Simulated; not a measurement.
# C(111) with Li on 25 % of the top atoms and H on the rest: bands and core levels, part 2 of 4

What would XPS and angle-resolved spectra of C(111) with Li on 25 % of the top atoms and H on the rest look like?

DFT, PBE, plane-wave PAW, scalar-relativistic; PAW set soft_1.

So far, gap on the k-mesh (eV): step 2 (relaxing the atoms) 0.333.

## Step 3: Layer-resolved bands, DOS and potential

This is the main run. States are solved along the surface zone's path and weighed by where they lie along the normal, since photoemission sees the top layers. The cell holds 4 small cells, so the bands are unfolded.

input.yaml

```yaml
crystal:
  lattice:
    - [5.044499777, 0.0, 0.0]
    - [2.5222498885, 4.3686649563, 0.0]
    - [0.0, 0.0, 21.7336689229]
  atoms:
    - { symbol: Li, position: [0.0, 0.0, 0.6818782377] }
    - { symbol: H, position: [0.5008050475, -0.0016100949, 0.6367063093] }
    - { symbol: H, position: [-0.0016100949, 0.5008050475, 0.6367063093] }
    - { symbol: H, position: [0.5008050475, 0.5008050475, 0.6367063093] }
    - { symbol: C, position: [0.0, 0.0, 0.5860258392] }
    - { symbol: C, position: [0.5005344418, -0.0010688835, 0.5851038192] }
    - { symbol: C, position: [-0.0010688835, 0.5005344418, 0.5851038192] }
    - { symbol: C, position: [0.5005344418, 0.5005344418, 0.5851038192] }
    - { symbol: C, position: [0.8347708648, 0.3304582703, 0.5636779121] }
    - { symbol: C, position: [0.3333333333, 0.3333333333, 0.5634017503] }
    - { symbol: C, position: [0.8347708648, 0.8347708648, 0.5636779121] }
    - { symbol: C, position: [0.3304582703, 0.8347708648, 0.5636779121] }
    - { symbol: C, position: [0.8332657722, 0.3334684556, 0.491460023] }
    - { symbol: C, position: [0.3333333333, 0.3333333333, 0.4916405583] }
    - { symbol: C, position: [0.8332657722, 0.8332657722, 0.491460023] }
    - { symbol: C, position: [0.3334684556, 0.8332657722, 0.491460023] }
    - { symbol: C, position: [0.1665951287, 0.1665951287, 0.4681183491] }
    - { symbol: C, position: [0.6668097426, 0.1665951287, 0.4681183491] }
    - { symbol: C, position: [0.1665951287, 0.6668097426, 0.4681183491] }
    - { symbol: C, position: [0.6666666667, 0.6666666667, 0.4680403758] }
    - { symbol: C, position: [0.1666666667, 0.1666666667, 0.396842895] }
    - { symbol: C, position: [0.6666666667, 0.1666666667, 0.396842895] }
    - { symbol: C, position: [0.1666666667, 0.6666666667, 0.396842895] }
    - { symbol: C, position: [0.6666666667, 0.6666666667, 0.396842895] }
    - { symbol: C, position: [0.0, 0.0, 0.373153747] }
    - { symbol: C, position: [0.5, 0.0, 0.373153747] }
    - { symbol: C, position: [0.0, 0.5, 0.373153747] }
    - { symbol: C, position: [0.5, 0.5, 0.373153747] }
    - { symbol: H, position: [0.0, 0.0, 0.322080916] }
    - { symbol: H, position: [0.5, 0.0, 0.322080916] }
    - { symbol: H, position: [0.0, 0.5, 0.322080916] }
    - { symbol: H, position: [0.5, 0.5, 0.322080916] }
kpoints:
  mp_grid: { grid: [6, 6, 1] }
scf:
  occupations: { method: fermi_dirac, width: 0.02 }
  n_extra_bands: 23
hamiltonian:
  xc: pbe
  pseudopotentials: { kind: paw, paw: { folder: soft_1 } }
output:
  forces: true
  write_potential: true
  volumetric_format: []
  dos:
    projected:
      site_lists:
        adsorbate: [0, 1, 2, 3]
        layer_1: [4, 5, 6, 7]
        layer_2: [8, 9, 10, 11]
        layer_3: [12, 13, 14, 15]
        middle: [16, 17, 18, 19]
        other_layers: [20, 21, 22, 23, 24, 25, 26, 27, 28, 29, 30, 31]
    de: 0.05
    e_range: [-30, 12]
    method: { smearing: { sigma: 0.12, scheme: gaussian } }
  eigenstates:
    kpoints:
      - [0.33333333, -0.33333333, 0.0]
      - [0.25, -0.375, 0.0]
      - [0.16666667, -0.41666667, 0.0]
      - [0.08333333, -0.45833333, 0.0]
      - [0.0, 0.5, 0.0]
      - [-0.08333333, 0.45833333, 0.0]
      # [... 29 more points ...]
      - [0.25, 0.5, 0.0]
      - [0.29166667, -0.41666667, 0.0]
    e_range: [-8.0, 6.0]
    unfold:
      supercell_matrix: [[2, 0, 0], [0, 2, 0], [0, 0, 1]]
      layers:
        axis: 3
        edges: [0.138035, 0.424657, 0.424757, 0.575086, 0.575186, 0.865922]
efield:
  axis: 3
  dipole_correction: true
```

Started as:

```
$ dft run input.yaml --threads 4 --pin off --max-ram 11264MiB --backend cpu --events-out ev --progress --plain --runs-dir out
```

Numbers of over 12 decimals in the logs are rounded to 6 here.

The program printed:

```text
[...]
Crystal: 32 atoms, lattice volume = 478.961 Å³
Basis set: ecut = 420 eV, 9439 PW (Γ), exchange–correlation on 72×72×300 points (8 copies of the dense FFT grid, shifted against one another)
Bands: 76, of which v1, the nominal top of the filled ones, is band 53 counted from 1 (52 counted from 0)
Symmetry: 6 space group operations
[...]
k-points: 7 of 36 (time reversal used)
[...]
SCF iter   1: F=—  HF=-6349.441324 eV  |F-HF|=—  |Δ(HF+E_count)|=         —  Δρ=8.62e-2  dr2=4.05e1  ethr=3.10e-3  p=0.000 e·Å  D=1.77e-6 V/Å  ΔV_dip=-0.00 eV  dr2_dipole=3.78e-1  V_vac-E_F(+/−)=7.03/7.03 eV  ⟨swp⟩=10.4  Hψ=3635  notcnv=0  defer=29
[...]
SCF iter  12: F=-6335.602108 eV  HF=-6335.602108 eV  |F-HF|=4.87e-8  |Δ(HF+E_count)|=   6.83e-7  Δρ=3.09e-6  dr2=8.99e-8  ethr=9.43e-11  p=0.160 e·Å  D=6.05e-2 V/Å  ΔV_dip=-1.31 eV  dr2_dipole=1.90e-8  V_vac-E_F(+/−)=2.03/3.35 eV  ⟨swp⟩=38.6  Hψ=7686  notcnv=0
[...]
SCF 1 converged in 12 iterations: F = -6335.602108 eV  dr2 = 8.99e-8
[...]
NSCF: frozen V_eff on 37 k-points
efield: sawtooth ramp at fractional position 0.9520 (kept from the solve that this one continues, or follows in the run), width 0.1000; the density the first Hamiltonian is built on has a dipole p = 0.160 e·Å; the dipole correction subtracts the counter field D = 6.05e-2 V/Å, which shifts the + side's vacuum level by -1.31 eV against the − side's; the planar-averaged density in the ramp window peaks in size at 4.2e-5 e/Å³
[...]
SCF converged after 12 iterations
Free energy (F): -6335.602108 eV
[...]
Internal energy: -6335.602100 eV  (E = F + TS)
E sigma→0 (E₀):  -6335.602104 eV
Entropy (-TS):   -0.000008 eV (-0.000 meV/atom)
Fermi energy:    2.178575 eV
Dipole field:    D = 0.060603 V/Å  (p = 0.160410 e·Å, saw-weighted, corrected)
Work function:   Φ+ = 2.0302 eV   Φ− = 3.3482 eV
[...]
--- Forces (eV/Å), atoms counted from 1 ---
  atom   1  Li     0.00000000     0.00000000    -0.00112970
  atom   2  H      0.00000000     0.00096054    -0.00086910
  atom   3  H      0.00083185    -0.00048027    -0.00086910
  atom   4  H     -0.00083185    -0.00048027    -0.00086910
  atom   5  C      0.00000000     0.00000000    -0.00590295
  atom   6  C      0.00000000     0.00366441     0.00698353
  atom   7  C      0.00317348    -0.00183221     0.00698353
  atom   8  C     -0.00317348    -0.00183221     0.00698353
  atom   9  C      0.00000000     0.00658239     0.00189501
  atom  10  C      0.00000000    -0.00000000     0.00094033
  atom  11  C     -0.00570052    -0.00329119     0.00189501
  atom  12  C      0.00570052    -0.00329119     0.00189501
  atom  13  C      0.00000000    -0.01024932     0.01346118
  atom  14  C     -0.00000000     0.00000000     0.00635075
  atom  15  C      0.00887617     0.00512466     0.01346118
  atom  16  C     -0.00887617     0.00512466     0.01346118
  atom  17  C      0.00162778     0.00093980    -0.01883995
  atom  18  C     -0.00162778     0.00093980    -0.01883995
  atom  19  C      0.00000000    -0.00187960    -0.01883995
  atom  20  C      0.00000000    -0.00000000    -0.00376865
  atom  21  C      0.01705180     0.00984486    -0.90747781
  atom  22  C     -0.01705180     0.00984486    -0.90747781
  atom  23  C     -0.00000000    -0.01968972    -0.90747781
  atom  24  C     -0.00000000     0.00000000    -0.96115786
  atom  25  C      0.00000000    -0.00000000     0.81165621
  atom  26  C      0.00000000     0.00268768     0.79293595
  atom  27  C      0.00232760    -0.00134384     0.79293595
  atom  28  C     -0.00232760    -0.00134384     0.79293595
  atom  29  H      0.00000000     0.00000000     0.12278849
  atom  30  H      0.00000000    -0.00020540     0.12190702
  atom  31  H     -0.00017788     0.00010270     0.12190702
  atom  32  H      0.00017788     0.00010270     0.12190702
  max |Σ_I F_I| component: 2.36e-4 eV/Å
--- Band table (eV; the first three rows and the last of 7) ---
  k-point 0: bands = [... 49 lower, 0.8977, 1.5099, 1.9049, 1.9049, 2.3365, 4.2275, 4.8251, 5.6868, ... 19 higher]
  k-point 1: bands = [... 49 lower, 0.5857, 1.1765, 1.6288, 1.6448, 2.4529, 4.4286, 4.9725, 5.7651, ... 19 higher]
  k-point 2: bands = [... 49 lower, -0.1521, 0.0399, 0.9887, 1.8183, 2.8268, 4.6916, 5.0423, 5.4131, ... 19 higher]
  k-point 6: bands = [... 49 lower, -0.5924, 0.1002, 0.1441, 2.0034, 3.8516, 4.2247, 4.2318, 6.5372, ... 19 higher]
```

Wall time 85 s (4 threads of Arm Neoverse V1, shared host); peak memory 1.7 GiB; 5.6 min of CPU time.

Numbers from this step:

| Item | Value |
| --- | --- |
| Fermi energy | 2.179 eV |
| gap on the k-mesh | 0.3331 eV |
| zero of energy | valence-band maximum |
| share of occupied states in no projected shell | 0.0037 of the occupied states in the window |
| ionisation potential, upper face | 2.207 eV |
| upper vacuum level less the lowest empty level (Kohn–Sham affinity) | 1.874 eV |
| ionisation potential, lower face | 3.522 eV |

A(k,E), total over k along the path and E. Zero: valence-band maximum.

Values in eV⁻¹, 12 rows by 16 columns, each cell a mean:
```
0.1 0.5 0.8 0.9 1.0 1.0 1.5 1.3 1.0 1.6 1.8 1.1 1.2 0.7 0.5 0.0
0.0 0.2 0.2 1.2 1.0 0.8 0.6 0.8 0.9 1.5 0.5 0.4 0.6 0.3 0.0 0.0
0.0 0.1 0.6 0.2 1.2 1.5 1.2 1.2 1.7 0.5 0.4 0.4 0.0 0.0 0.1 0.0
0.0 0.0 0.1 0.6 0.2 0.4 0.8 0.7 0.2 0.5 0.4 0.0 0.0 0.0 0.0 0.0
0.0 0.0 0.0 0.0 0.7 0.7 0.7 0.6 0.7 0.5 0.0 0.0 0.0 0.0 0.0 0.0
0.2 0.2 0.2 0.3 0.3 1.3 2.3 2.2 0.8 0.3 0.2 0.2 0.2 0.2 0.2 0.2
0.0 0.0 0.1 0.5 1.0 1.9 2.1 1.9 1.5 0.8 0.1 0.0 0.0 0.0 0.0 0.0
0.1 0.2 0.7 0.6 1.7 2.3 2.0 2.2 2.1 1.4 1.6 1.2 0.8 0.2 0.2 0.1
0.2 0.7 0.3 1.2 1.7 0.9 0.1 0.3 1.5 1.3 1.1 1.1 1.2 1.5 0.7 0.2
2.4 1.3 1.7 2.0 1.9 0.7 0.7 0.7 1.2 1.6 1.4 1.5 1.4 1.2 0.9 2.2
0.7 1.1 1.5 1.1 0.7 0.1 0.1 0.1 0.2 0.8 0.9 1.1 1.4 1.6 2.1 0.8
0.3 1.6 1.6 1.5 0.2 0.0 0.0 0.0 0.0 0.7 0.7 0.3 1.2 1.3 1.0 0.3
```
Columns: k along the path (Å⁻¹) from 0 to 3.93; rows upwards: E (eV) from -7.53 to 5.88.

A(k,E), top over k along the path and E. Zero: valence-band maximum.

Ten even steps from '_' (0.00 eV⁻¹) to '@' (1.29 eV⁻¹), each cell a mean:
```
__..--..::::..::..::__::::::......::--::==..--::--==**--____
____----__--....::__::::::::::....--..++....________________
____________==..::--..________----__--..__..++##++..________
____..++**____==::__::--------..__++::__::%%::____....______
________====____::::__________..--______%%__________________
__________++--____--==::..::--==..____##____________________
____________**::________::..______::%%::____________________
______________%%++______________..@@--______________________
________________++@@**--..::++####__________________________
..............::::....**@@%%::..::......______________......
__________________..**##++**##==..______............________
__________________..::--++++::....__________________________
__________......::::++--....--==::::..______________________
..____....____..--==::::..::::::--::..::..________________..
______..______::......________::::....__..::--::::....______
____________::..::..____________..::..--::______......______
..::__....------::..__________..::..::....::::::..__..::::..
++==--__..::::::--::..______....::--....::::..__....____::++
......::::..__....__..::::::..__..__..____..::--------::::..
______::::..::..__________________......::::..__..::==--____
____..::..--::______________________....______::::::________
__..------....______________________..::____......__::....__
```
Columns: k along the path (Å⁻¹) from 0 to 3.93; rows upwards: E (eV) from -7.53 to 5.88.

A(k,E), middle over k along the path and E. Zero: valence-band maximum.

Ten even steps from '_' (0.00 eV⁻¹) to '@' (2.14 eV⁻¹), each cell a mean:
```
__________________________________::::--__..==++==....______
______________________________________..::::________________
____________________________________________________________
____________________________________________________________
____________________________________________________________
____________________________________________________________
____________________________________________________________
____________________________________________________________
____________________________________________________________
______________________--**++________________________________
____________________++++::==**--____________________________
________________..==----====::::--__________________________
__________..::------++--==::--==--==--______________________
________......::==++==@@**@@##==::::--++--__________________
______....____----::++..____::++==......==++**++==..________
____....____--------::______::::==++..::::......::--::..____
..--......==========__________----::**::..::::::..::::----..
%%++--__--==--::==--..________..::--::====::..__....__..--%%
......--==::..::::____..::....__--__......++****--::::--==..
__....::::..::==::________________--..::::::::..::==++--____
____..::::------____________________....____..====++..______
__..------..++____________________..--..____....____==....__
```
Columns: k along the path (Å⁻¹) from 0 to 3.93; rows upwards: E (eV) from -7.53 to 5.88.

A(k,E), bottom over k along the path and E. Zero: valence-band maximum.

Values in eV⁻¹, 12 rows by 16 columns, each cell a mean:
```
0.00 0.01 0.41 0.28 0.18 0.27 0.41 0.38 0.29 0.32 0.63 0.38 0.31 0.12 0.05 0.00
0.00 0.00 0.01 0.53 0.39 0.09 0.07 0.08 0.10 0.78 0.24 0.02 0.02 0.01 0.00 0.00
0.00 0.00 0.00 0.01 0.44 0.77 0.68 0.71 0.70 0.08 0.01 0.00 0.00 0.00 0.00 0.00
0.00 0.00 0.00 0.00 0.01 0.05 0.10 0.08 0.02 0.01 0.00 0.00 0.00 0.00 0.00 0.00
0.00 0.00 0.00 0.00 0.02 0.04 0.06 0.05 0.03 0.01 0.00 0.00 0.00 0.00 0.00 0.00
0.00 0.00 0.01 0.02 0.03 0.29 0.57 0.56 0.16 0.02 0.01 0.01 0.01 0.01 0.00 0.00
0.00 0.00 0.01 0.13 0.30 0.74 0.87 0.79 0.51 0.24 0.02 0.01 0.01 0.00 0.00 0.00
0.01 0.02 0.19 0.19 0.59 0.74 0.49 0.57 0.72 0.53 0.47 0.35 0.22 0.05 0.02 0.01
0.05 0.23 0.11 0.41 0.61 0.23 0.04 0.08 0.50 0.39 0.52 0.47 0.42 0.48 0.21 0.04
0.83 0.51 0.58 0.73 0.66 0.25 0.27 0.26 0.37 0.55 0.43 0.50 0.64 0.52 0.34 0.72
0.37 0.42 0.57 0.43 0.18 0.05 0.05 0.04 0.07 0.29 0.31 0.35 0.35 0.49 0.81 0.43
0.11 0.64 0.63 0.46 0.05 0.01 0.01 0.01 0.02 0.21 0.30 0.11 0.46 0.50 0.36 0.11
```
Columns: k along the path (Å⁻¹) from 0 to 3.93; rows upwards: E (eV) from -7.53 to 5.88.

Peaks of A(k,E) at the labelled points: for each region the eleven nearest the zero at most, each over 6 % of that point's highest, less those above the energy where the solved bands run out; weight and spread sum the levels within three half widths or 0.3 eV, so near peaks share levels. Peaks of the spectral function, the first 40 of 113 rows:

```tsv
point	weight on	E (eV)	A (1/eV)	weight near the peak	rms spread of levels (eV)
K	total	-7.16	0.462	0.097	0.112
K	total	-6.48	0.461	0.071	0.021
K	total	-5.9	0.58	0.079	0.002
K	total	-5.3	5.344	1.746	0.148
K	total	-5	7.104	2.852	0.192
K	total	-4.8	6.167	2.663	0.166
K	total	-4.56	4.187	1.455	0.116
K	total	-2.6	0.838	0.134	0
K	total	0	1.127	0.178	0
K	top	-6.48	0.188	0.03	0.019
K	top	-5.9	0.209	0.031	0.001
K	top	-5.3	0.612	0.143	0.142
K	top	-4.98	0.517	0.292	0.08
K	top	-4.8	1.4	0.523	0.153
K	top	-4.56	1.51	0.432	0.117
K	top	-2.6	0.564	0.091	0
K	top	0	0.812	0.129	0
K	top	1.86	0.118	0.018	0
K	top	2.22	0.224	0.036	0.004
K	top	4.54	0.129	0.03	0.078
K	middle	-7.16	0.267	0.058	0.116
K	middle	-5.3	0.706	0.605	0.104
K	middle	-5	3.807	1.33	0.135
K	middle	-4.8	4.068	1.447	0.145
K	middle	-4.56	1.498	0.783	0.105
K	middle	-2.6	0.254	0.04	0
K	middle	0	0.305	0.048	0
K	bottom	-5.3	4.024	0.997	0.143
K	bottom	-5	2.775	1.138	0.17
K	bottom	-4.8	0.695	0.692	0.183
K	bottom	-4.56	1.176	0.24	0.103
Γ	total	-5.2	5.275	0.827	0.006
Γ	total	-2.04	17.4	2.745	0
Γ	total	-1.1	12.82	1.997	0
Γ	total	-0.48	3.272	0.475	0
Γ	total	-0.1	12.7	1.999	0
Γ	total	0.34	5.562	0.842	0
Γ	total	2.22	6.201	0.994	0
Γ	total	2.82	6.315	0.996	0
Γ	total	3.68	6.196	0.992	0
```

The DOS has structure finer than the step of the table below, so its rows give means over 1 eV, whole bins alone (the curve runs from -22.3 to 6.70 eV). Peaks (eV: height): total -6.1: 13.6, -5.1: 13.2, -4.8: 14.0, 5.6: 12.5; C 2p -6.1: 11.9, -5.1: 10.6, -4.8: 12.2, -3.0: 9.96; C 2s -18.4: 3.23, -15.9: 3.32, -15.6: 4.20, -14.7: 5.33; H 1s -5.2: 1.54, -4.5: 1.84, 4.7: 0.981, 5.6: 1.17; Li 2s -0.2: 1.07, 0.8: 1.13, 1.3: 1.57, 2.2: 0.342.

* holds the states left over by the projection beside any projected weight of its own. DOS against E, zero at the valence-band maximum; means over each step; values in states/eV/cell:

```tsv
E (eV)	total	C 2p	C 2s	H 1s	Li 2s	Li 2p*
-21	0.0564	0.00608	0.0479	0.00170	3.4e-4	0
-20	1.04	0.207	0.792	0.0246	0.00408	0
-19	1.70	0.507	1.13	0.0476	0.00554	0
-18	2.52	0.860	1.56	0.0757	0.00521	0
-17	2.93	1.09	1.73	0.0803	0.00358	0
-16	4.52	1.70	2.65	0.138	0.00399	0
-15	4.18	1.61	2.42	0.121	0.00171	0
-14	3.34	1.32	1.88	0.117	8.2e-4	0
-13	3.03	1.34	1.53	0.146	3.8e-4	0
-12	4.18	2.56	1.39	0.196	0.00170	0.0254
-11	5.72	3.71	1.68	0.284	0.00305	0.0447
-10	4.69	2.96	1.45	0.241	0.00175	0.0277
-9	3.17	2.12	0.779	0.247	0.00437	0.0219
-8	8.02	6.22	1.04	0.704	0.00601	0.0522
-7	6.73	5.50	0.723	0.474	0.00404	0.0304
-6	9.78	8.53	0.636	0.579	0.00221	0.0334
-5	11.2	9.34	0.615	1.16	0.0179	0.0363
-4	9.43	8.46	0.339	0.601	0.00829	0.0249
-3	8.21	7.60	0.191	0.397	0.00498	0.0205
-2	5.57	4.96	0.133	0.431	0.0232	0.0247
-1	1.66	1.58	0.0354	0.00793	0.0289	0.00776
0	2.65	1.83	0.131	0.0416	0.553	0.0937
1	1.53	0.289	0.0508	0.0231	0.792	0.375
2	1.55	0.122	0.0512	0.135	0.222	1.02
3	3.19	0.270	0.118	0.383	0.0716	2.34
4	4.55	0.374	0.206	0.478	0.0232	3.47
5	5.78	0.828	0.537	0.634	0.0164	3.77
6	10.1	2.43	1.38	0.771	0.0133	5.56
```

This run's widths, added to any smearing of the DOS itself: Gaussian 0.2 eV, Lorentzian 0.1 eV plus 0.08 an eV of depth. The intensity by binding energy, zero at the valence-band maximum; values in % of the maximum within 13 eV:

```tsv
binding energy (eV)	21.2 eV	100 eV	1253.6 eV	1486.7 eV	5950 eV
-1	1.83	2.28	1.96	1.91	1.69
0	30.3	36.4	20.7	19.7	15.2
1	25.2	25.0	11.7	10.8	6.98
2	58.0	56.0	25.8	23.9	15.4
3	82.0	79.1	34.8	32.1	19.7
4	82.5	81.8	43.5	40.9	29.0
5	95.4	96.6	60.2	57.5	44.8
6	85.7	90.4	62.4	60.0	49.0
7	59.7	67.6	58.8	57.3	50.6
8	57.4	69.5	69.7	68.5	63.1
9	31.9	47.4	63.6	63.3	61.7
10	31.7	56.0	87.6	87.5	87.3
11	26.6	62.2	99.6	99.6	99.6
12	-	48.7	84.2	84.4	85.3
13	-	44.8	90.9	91.5	94.1
14	-	49.5	107	108	112
15	-	52.8	118	119	123
16	-	49.8	113	114	118
17	-	40.1	91.5	92.4	96.1
18	-	32.5	75.4	76.1	79.3
19	-	24.7	58.9	59.5	62.1
20	-	16.2	39.7	40.1	42.0
21	-	8.15	19.8	20.0	20.9
22	-	4.18	9.73	9.82	10.2
```

[end of part 2 of 4]

[Logs are printed without paths, hosts, clocks, repeated set-up lines and the standing remarks that a program may print on its own settings, such as how far it seeks lower states.]

[Hosts, paths, dates, database ids (printed as entryN), source tags and the programs' standing remarks are cut or masked in the printed files.]

[Maps of the electrostatic potential energy from the program leave out the sawtooth potential of an applied field or a dipole correction, so their vacuum need not be flat; work functions include it.]
